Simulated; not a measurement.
**An added Zn started as a split pair with a Be atom in zincblende BeSe, 65 atoms, charge +2**

All numbers come from an electronic-structure code (PAW, plane waves, no spin–orbit coupling) at the single k point (¼, ¼, ¼) without its symmetry partners. The atoms were relaxed with PBEsol in a fixed cell; other functionals are single points on those atoms unless said otherwise. The valence top and gap of the host come from its small cell on a dense mesh, with the band extrema sought between the mesh points, lined up by the mean potential, PBEsol gap 2.47 eV, HSE06 gap 3.44 eV. The charge correction uses an assumed dielectric constant of 7.

Cell: a = 10.258 Å, b = 10.258 Å, c = 10.258 Å, α = 90.00°, β = 90.00°, γ = 90.00°.

Nearest atoms after relaxation, from the placed atom (for vacancies from the middle of the vacant sites): Be at 2.38 Å, Be at 2.38 Å, Be at 2.38 Å, Be at 2.39 Å, Se at 2.60 Å, Se at 2.60 Å, Se at 2.60 Å, Se at 2.61 Å.

Chemical potentials μ are those of reference phases of the elements at zero temperature by the same functional (the usual solids, diamond for C, grey Sn, and the molecules H2, N2, O2, F2, Cl2, Br2 and S8).

| functional | E(defect) − E(host) − Σ nμ + q·E_VBM (eV) | monopole (eV) | alignment (eV) | formation energy at E_F = VBM (eV) | moment (μB) | wall time, shared host |
| --- | --- | --- | --- | --- | --- | --- |
| PBEsol | -0.18 | 1.14 | 0.10 | 1.06 | 0 (no spin) | 18 s on NVIDIA GB300 (relaxation) |
| HSE06 | -1.00 | 1.14 | 0.12 | 0.26 | 0 (no spin) | 31 s on NVIDIA GB300 |

Task: How does the monopole term follow by hand for this cubic cell?

Result: q²·α·e²/(4πε₀)/(2εL) with the Madelung constant α = 2.837 and e²/4πε₀ = 14.40 eV·Å: 4 × 2.837 × 14.40 / (2 × 7 × 10.258) = 1.14 eV.

HSE06 one-electron levels near the gap (the ten most localised at most), from the host's valence top, not corrected for the charge's images:

| level (eV) | spin | filling | atoms sharing it | element of the atom with most weight |
| --- | --- | --- | --- | --- |
| -0.11 | both | 2.00 | 50.0 | spread |
| -0.10 | both | 2.00 | 49.9 | spread |
| 3.03 | both | 0.00 | 12.4 | Zn |

All elements are taken at their own reference at once; growth conditions shift these energies, within the limits that competing phases set.

One k point and a cell of this size can leave errors of several tenths of an eV in such numbers.
